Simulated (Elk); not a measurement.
## Core levels through a slab: Au (110), 6 layers

The slab, cut from the fcc crystal, was relaxed on PAW files and then solved with all electrons:

```yaml
crystal:
  lattice:
    - [2.94010, 0.00000, 0.00000]
    - [0.00000, 4.15793, 0.00000]
    - [0.00000, 0.00000, 20.35020]
  atoms:
    - { symbol: Au, position: [0.25000, 0.25000, 0.32440] }
    - { symbol: Au, position: [0.75000, 0.75000, 0.38655] }
    - { symbol: Au, position: [0.25000, 0.25000, 0.46645] }
    - { symbol: Au, position: [0.75000, 0.75000, 0.53355] }
    - { symbol: Au, position: [0.25000, 0.25000, 0.61345] }
    - { symbol: Au, position: [0.75000, 0.75000, 0.67560] }
```

All numbers are PBE results (scalar-relativistic) from Elk 11.2.3 (with local patches), with a Γ-centred 11×8×1 k mesh, Fermi–Dirac smearing of 0.05 eV, R·Kmax = 7, lmax = 8, sphere radii Au 2.57 bohr, no spin polarisation. Methods: all-electron APW+lo with Dirac cores.

Spin–orbit coupling is left out of the bands (the Dirac cores keep it), which matters for the heavy atoms. Elk's basis wasn't converged run by run.

Kohn–Sham Au 4f7/2 levels count as depth below the Fermi level.

| atom | height (Å) | level (eV) | sphere charge (e) |
| --- | --- | --- | --- |
| Au1 | 0.00 | 76.04 | 77.525 |
| Au2 | 1.26 | 76.46 | 77.552 |
| Au3 | 2.89 | 76.56 | 77.559 |

Q: What work function follows from the Coulomb potential in the vacuum?

A: 5.22 eV.

Q: With half a 4f7/2 hole on the outer or on the middle atom of every cell, what is the shift of the outer atom?

A: -0.43 eV (transition-state eigenvalues; 83.27 against 83.70 eV), where the ground-state levels alone give -0.52 eV. The difference, +0.09 eV, is the final state's part, for a whole layer of holes. The hole is shared by both spins, which puts the absolute values above those of a spin-polarised hole, and the one-sided hole has no dipole correction.

Time and hardware: 4 timed runs behind this (inputs of 2 to 6 atoms) needed 12 s to 4 min of wall time each, on 2 threads of Arm Neoverse V1. Launch command: `OMP_NUM_THREADS=2 elk`. The hosts were shared with other jobs.
